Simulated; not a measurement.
The calculation used DFT PBE, scalar-relativistic, plane waves, PAW. Settings: cutoff 420 eV, Γ-centred meshes spaced at most about 0.3 Å⁻¹, and about 0.25 Å⁻¹ or finer for metals (2π included), Gaussian smearing. No spin polarisation.

Each guess is relaxed in cell and atoms at zero pressure, on a coarse mesh first where it starts far from rest and then on a converged one. The steps can't lower the symmetry of the start, but it can rise. Energies are static (0 K, no zero-point motion).

Two unrelaxed guesses for Ir₂Ru₃:

A.

Space group P6_3/mmc (No. 194). a = 2.685 Å, b = 2.685 Å, c = 21.951 Å, α = 90.00°, β = 90.00°, γ = 120.00°
```json
{"atom": "Ru", "site": "4f", "symmetry": "3m.", "x": "0.3333", "y": "0.6667", "z": "0.0500"}
{"atom": "Ru", "site": "2c", "symmetry": "-6m2", "x": "0.3333", "y": "0.6667", "z": "0.2500"}
{"atom": "Ir", "site": "4f", "symmetry": "3m.", "x": "0.3333", "y": "0.6667", "z": "0.6500"}
```

B.

Space group I4/mmm (No. 139). a = 2.686 Å, b = 2.686 Å, c = 18.996 Å, α = 90.00°, β = 90.00°, γ = 90.00°
| atom | site | symmetry | x | y | z |
| --- | --- | --- | --- | --- | --- |
| Ru | 4e | 4mm | 0.5000 | 0.5000 | 0.2000 |
| Ru | 2b | 4/mmm | 0.5000 | 0.5000 | 0.0000 |
| Ir | 4e | 4mm | 0.5000 | 0.5000 | 0.4000 |

Question: Where do they end, and which end is lower?

Answer: A ends lower, by 28 meV/atom. A: P6_3/mmc at 13.7 Å³/atom → P6_3/mmc at 14.1 Å³/atom; B: I4/mmm at 13.7 Å³/atom → I4/mmm at 14.1 Å³/atom. Counting all near atoms (those within 1.25 times the shortest distance at each site), the end of A and the end of B both have Ru 12, Ir 12. End of A. Conventional cell: a = 2.736 Å, c = 21.692 Å. Around Ru on a site of symmetry 3m lie 9 Ru at 2.62–2.74 Å and 3 Ir at 2.71 Å; Ru on a site of symmetry -6m2 is surrounded by 6 Ir at 2.69 Å and 6 Ru at 2.74 Å; Ir is surrounded by 6 Ru at 2.69–2.71 Å and 6 Ir at 2.74 Å. End of B. Conventional cell: a = 2.709 Å, c = 19.177 Å. Ru on a site of symmetry 4mm is surrounded by 8 Ru at 2.66–2.71 Å and 4 Ir at 2.74 Å; Ru on a site of symmetry 4/mmm is surrounded by 8 Ir at 2.71 Å and 4 Ru at 2.71 Å; Ir has 8 Ru at 2.71–2.74 Å and 4 Ir at 2.71 Å.

Shaken at random and relaxed again, the end of A came back. Shaken at random and relaxed again, the end of B came back. For metals, differences of a few meV/atom aren't resolved. These runs have no spin–orbit coupling, which can matter for Ir.
